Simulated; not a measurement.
Level of theory: DFT PBE, scalar-relativistic, plane waves, PAW. Settings: cutoff 420 eV, Γ-centred meshes spaced at most about 0.3 Å⁻¹, and about 0.25 Å⁻¹ or finer for metals (2π included), Gaussian smearing. No spin polarisation.

Temperature and zero-point effects are left out.

Problem. Order these relaxed structures of TiZn4N by energy, lowest first, with the energy over the lowest of them.
A.

```cif
data_structure
_symmetry_space_group_name_H-M 'I4/mmm'
_symmetry_Int_Tables_number 139
_cell_length_a 2.8718
_cell_length_b 2.8718
_cell_length_c 20.3683
_cell_angle_alpha 90.000
_cell_angle_beta 90.000
_cell_angle_gamma 90.000
_cell_volume 167.98
loop_
_atom_site_label
_atom_site_type_symbol
_atom_site_symmetry_multiplicity
_atom_site_Wyckoff_symbol
_atom_site_fract_x
_atom_site_fract_y
_atom_site_fract_z
_atom_site_occupancy
Ti1 Ti 2 a 0.00000 0.00000 0.00000 1
Zn1 Zn 4 e 0.00000 0.00000 0.20386 1
Zn2 Zn 4 e 0.50000 0.50000 0.11353 1
N1 N 2 b 0.50000 0.50000 0.00000 1
```

B.

```cif
data_structure
_symmetry_space_group_name_H-M 'P4/nmm:1'
_symmetry_Int_Tables_number 129
_cell_length_a 2.9251
_cell_length_b 2.9251
_cell_length_c 19.4208
_cell_angle_alpha 90.000
_cell_angle_beta 90.000
_cell_angle_gamma 90.000
_cell_volume 166.17
loop_
_atom_site_label
_atom_site_type_symbol
_atom_site_symmetry_multiplicity
_atom_site_Wyckoff_symbol
_atom_site_fract_x
_atom_site_fract_y
_atom_site_fract_z
_atom_site_occupancy
Ti1 Ti 2 c 0.00000 0.50000 0.94618 1
Zn1 Zn 2 c 0.50000 0.00000 0.82742 1
Zn2 Zn 2 c 0.00000 0.50000 0.73839 1
Zn3 Zn 2 c 0.00000 0.50000 0.54819 1
Zn4 Zn 2 c 0.00000 0.50000 0.35616 1
N1 N 2 c 0.50000 0.00000 0.94644 1
```

Solution. B (0 meV/atom), A (107 meV/atom). Forms: B P4/nmm; A I4/mmm. Counting Ti or Zn atoms around N (for each partner element, those within 1.25 times its shortest distance or 1.15 times the sum of covalent radii, where it is the nearest in units of that sum or under 1.3; a plus sign parts groups by distance over the sum of covalent radii): B has N 5+1; A has N 4+2. Both come from invented guesses.

A magnetic state wasn't ruled out in cells without spin, among them I4/mmm. Cells relaxed within their symmetry can be saddle points. Some candidate types were left out of the draw beforehand, so a known form may be missing.
